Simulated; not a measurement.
Relaxed sheet of BiBH2 (a trial structure of the chair type):

```
B Bi H
1.0
     3.89775    0.00000    0.00000
    -1.94888    3.37555    0.00000
     0.00000    0.00000   32.00000
B Bi H
1 1 2
Direct
  0.33333 0.66667 0.50986
  0.66667 0.33333 0.48937
  0.33333 0.66667 0.54752
  0.66667 0.33333 0.43325
```

Computed with an electronic-structure code, DFT PBE+D3(BJ), scalar-relativistic, plane waves, PAW. Cutoff 420 eV; k points 9×9×1 on the computed 4-atom cell (Γ-centred); Gaussian smearing, width 0.02 eV; no spin polarisation. No periodic images along c.

Atoms relax at each strain; stress is positive in compression. Unstrained: gap 1.40 eV, thickness 3.657 Å.

(1) Which strain in the plane gives ΔE (meV/cell) = 24.4, σxx (N/m) = 1.55, σyy (N/m) = 1.55?

Spin-orbit coupling is left out, which matters for the bands of heavy elements. An odd mesh misses points on the zone edge, so a gap read on it can be too wide. Gaps are read on the k points sampled, so a band crossing between them can be missed.

Results:

(1) Biaxial strain of -2 %. Stress that grows in proportion gives ΔE = ½σεA, with A = 13.16 Å² unstrained and both stresses added, so ε is about -1.9 %; positive stress means squeezing. The gap is then 1.69 eV.

Wall times with 4 atoms in the input, where recorded: PBE+D3(BJ) cell relaxation, 38 s; PBE+D3(BJ) relaxation (5 runs), 33 to 62 s each. They ran on one thread (processor not recorded). This isn't a like-for-like benchmark. The program was a development build.
